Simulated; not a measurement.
All numbers below come from DFT PBE, scalar-relativistic, plane waves, PAW. All cells share a 420 eV cutoff and Γ-centred k meshes spaced about 0.3 Å⁻¹ or finer (0.25 for metals, 2π included). No spin polarisation in the final relaxations.

All energies are static (0 K, no zero-point motion). All come from trial cells, and lower structures may exist.

**Question.** Which of these relaxed structures of LaNbO is the lowest in energy?
A.

```xyz
6
Lattice="3.6047 0.0000 0.0000 0.0000 3.6047 0.0000 0.0000 0.0000 8.4253" Properties=species:S:1:pos:R:3 pbc="T T T"
La    1.8024    0.0000    7.0459
La    0.0000    1.8024    1.3794
Nb    0.0000    1.8024    4.7805
Nb    1.8024    0.0000    3.6448
O     0.0000    1.8024    7.0644
O     1.8024    0.0000    1.3609
```

B.

```xyz
6
Lattice="3.8370 0.0000 0.0000 0.0000 3.8370 0.0000 0.0000 0.0000 8.9155" Properties=species:S:1:pos:R:3 pbc="T T T"
La    1.9185    0.0000    7.5881
La    0.0000    1.9185    1.3274
Nb    0.0000    1.9185    4.8813
Nb    1.9185    0.0000    4.0342
O     1.9185    1.9185    0.0000
O     0.0000    0.0000    0.0000
```

**Answer.** A. It has space group P4/nmm (No. 129); the next, B, with space group P4/nmm (No. 129), lies 272 meV/atom higher. Counting O atoms around La and Nb (those within 1.25 times the shortest such distance or 1.15 times the sum of covalent radii, 1.27 where that leaves under three; a plus sign parts nearer from farther groups; the shortest distance is added where it exceeds 1.18 times the sum of covalent radii), the lowest has La 5, Nb 1 and the next has La 4, Nb 4+4 from 4.5 Å.

A magnetic state wasn't ruled out in cells without spin, among them P4/nmm at 21.9 Å³/atom. Cells relaxed within their symmetry can be saddle points. Some types were kept out of the candidates beforehand, so the set may lack a known form.

Run times: 4 of the runs behind this (PBE cell relaxation; inputs of 6 atoms) needed 34 s to 2 min of wall time each, on one thread of Arm Neoverse V1. Launch command: `dft run input.yaml --threads 1 --pin off --max-ram 2560MiB --backend cpu --events-out ev --progress --plain --runs-dir out`. The hosts were shared with other jobs. The program was a development build.
